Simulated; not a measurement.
## Zincblende alloy of GaAs and GaSb (16 of 32 As sites exchanged), 64 atoms

PAW, plane waves. PBEsol relaxation of volume and atoms (shape held) at the single k point (¼, ¼, ¼) without its symmetry partners; single points on the relaxed atoms at the Γ point alone, onto which points of the small cell's zone fold. Arrangement: quasirandom. No spin–orbit coupling unless named.

Relaxed structure:

```yaml
crystal:
  lattice:
    - [11.76736, 0.00000, 0.00000]
    - [0.00000, 11.76736, 0.00000]
    - [0.00000, 0.00000, 11.76736]
  atoms:
    - { symbol: Ga, position: [0.99880, 0.98796, 0.99880] }
    - { symbol: Ga, position: [0.00498, 0.99632, 0.50724] }
    - { symbol: Ga, position: [0.99897, 0.48685, 0.99766] }
    - { symbol: Ga, position: [0.00584, 0.50995, 0.50764] }
    - { symbol: Ga, position: [0.50459, 0.00770, 0.99301] }
    - { symbol: Ga, position: [0.49860, 0.99945, 0.50137] }
    - { symbol: Ga, position: [0.50579, 0.49416, 0.99318] }
    - { symbol: Ga, position: [0.49930, 0.49959, 0.50129] }
    - { symbol: Ga, position: [0.25134, 0.24709, 0.98466] }
    - { symbol: Ga, position: [0.25175, 0.23408, 0.50016] }
    - { symbol: Ga, position: [0.24361, 0.75764, 0.99241] }
    - { symbol: Ga, position: [0.24452, 0.75790, 0.50877] }
    - { symbol: Ga, position: [0.74436, 0.25178, 0.00645] }
    - { symbol: Ga, position: [0.74306, 0.23992, 0.50895] }
    - { symbol: Ga, position: [0.75057, 0.76378, 0.99724] }
    - { symbol: Ga, position: [0.75058, 0.76485, 0.49976] }
    - { symbol: Ga, position: [0.24899, 0.00073, 0.26417] }
    - { symbol: Ga, position: [0.25211, 0.00077, 0.75035] }
    - { symbol: Ga, position: [0.25185, 0.50116, 0.24868] }
    - { symbol: Ga, position: [0.23668, 0.50161, 0.74949] }
    - { symbol: Ga, position: [0.74406, 0.99601, 0.24265] }
    - { symbol: Ga, position: [0.74585, 0.99523, 0.74318] }
    - { symbol: Ga, position: [0.75887, 0.49457, 0.24370] }
    - { symbol: Ga, position: [0.74337, 0.49324, 0.75825] }
    - { symbol: Ga, position: [0.99142, 0.25473, 0.24350] }
    - { symbol: Ga, position: [0.01293, 0.24528, 0.74923] }
    - { symbol: Ga, position: [0.99941, 0.76506, 0.24982] }
    - { symbol: Ga, position: [0.00298, 0.75670, 0.74380] }
    - { symbol: Ga, position: [0.49778, 0.23193, 0.24987] }
    - { symbol: Ga, position: [0.50497, 0.24157, 0.75555] }
    - { symbol: Ga, position: [0.50693, 0.75744, 0.25748] }
    - { symbol: Ga, position: [0.49753, 0.76502, 0.74968] }
    - { symbol: Sb, position: [0.12493, 0.12339, 0.12282] }
    - { symbol: Sb, position: [0.12058, 0.62702, 0.12227] }
    - { symbol: Sb, position: [0.62841, 0.62768, 0.12309] }
    - { symbol: Sb, position: [0.62547, 0.63093, 0.62755] }
    - { symbol: Sb, position: [0.37657, 0.36810, 0.12155] }
    - { symbol: Sb, position: [0.37215, 0.36995, 0.62892] }
    - { symbol: Sb, position: [0.37597, 0.88053, 0.12537] }
    - { symbol: Sb, position: [0.87704, 0.37269, 0.62849] }
    - { symbol: Sb, position: [0.37294, 0.63118, 0.37932] }
    - { symbol: Sb, position: [0.37364, 0.62657, 0.87134] }
    - { symbol: Sb, position: [0.87287, 0.11998, 0.37541] }
    - { symbol: Sb, position: [0.87364, 0.12294, 0.87465] }
    - { symbol: Sb, position: [0.87618, 0.63141, 0.37500] }
    - { symbol: Sb, position: [0.87650, 0.62686, 0.87437] }
    - { symbol: Sb, position: [0.12504, 0.37279, 0.37762] }
    - { symbol: Sb, position: [0.62466, 0.36863, 0.37252] }
    - { symbol: As, position: [0.12943, 0.11896, 0.62651] }
    - { symbol: As, position: [0.12466, 0.63192, 0.62793] }
    - { symbol: As, position: [0.62411, 0.12198, 0.12288] }
    - { symbol: As, position: [0.62053, 0.11821, 0.62755] }
    - { symbol: As, position: [0.37296, 0.88094, 0.62536] }
    - { symbol: As, position: [0.87298, 0.37217, 0.11988] }
    - { symbol: As, position: [0.87229, 0.87774, 0.12416] }
    - { symbol: As, position: [0.87640, 0.87792, 0.62474] }
    - { symbol: As, position: [0.37672, 0.11790, 0.37892] }
    - { symbol: As, position: [0.37685, 0.12246, 0.87086] }
    - { symbol: As, position: [0.12477, 0.37206, 0.87207] }
    - { symbol: As, position: [0.12445, 0.87741, 0.38149] }
    - { symbol: As, position: [0.12408, 0.87760, 0.86877] }
    - { symbol: As, position: [0.62472, 0.36760, 0.87703] }
    - { symbol: As, position: [0.62546, 0.88222, 0.37662] }
    - { symbol: As, position: [0.62463, 0.88174, 0.87233] }
```

(1) What are the mean bond lengths by pair (pairs within 1.2 times the sum of covalent radii, less contacts 15 % beyond the pair's median; cation–cation pairs of compounds aside; long ionic contacts are cut short by that bound)?

(2) What gap lies between the top filled and the lowest empty level in the single points?

Answers

(1) As–Ga 2.480 ± 0.015 Å (standard deviation, 64 bonds); Ga–Sb 2.620 ± 0.013 Å (standard deviation, 64 bonds).

(2) HSE06 0.93 eV (38 s on NVIDIA GB200); r²SCAN 0.50 eV (5.2 s on NVIDIA GB200).
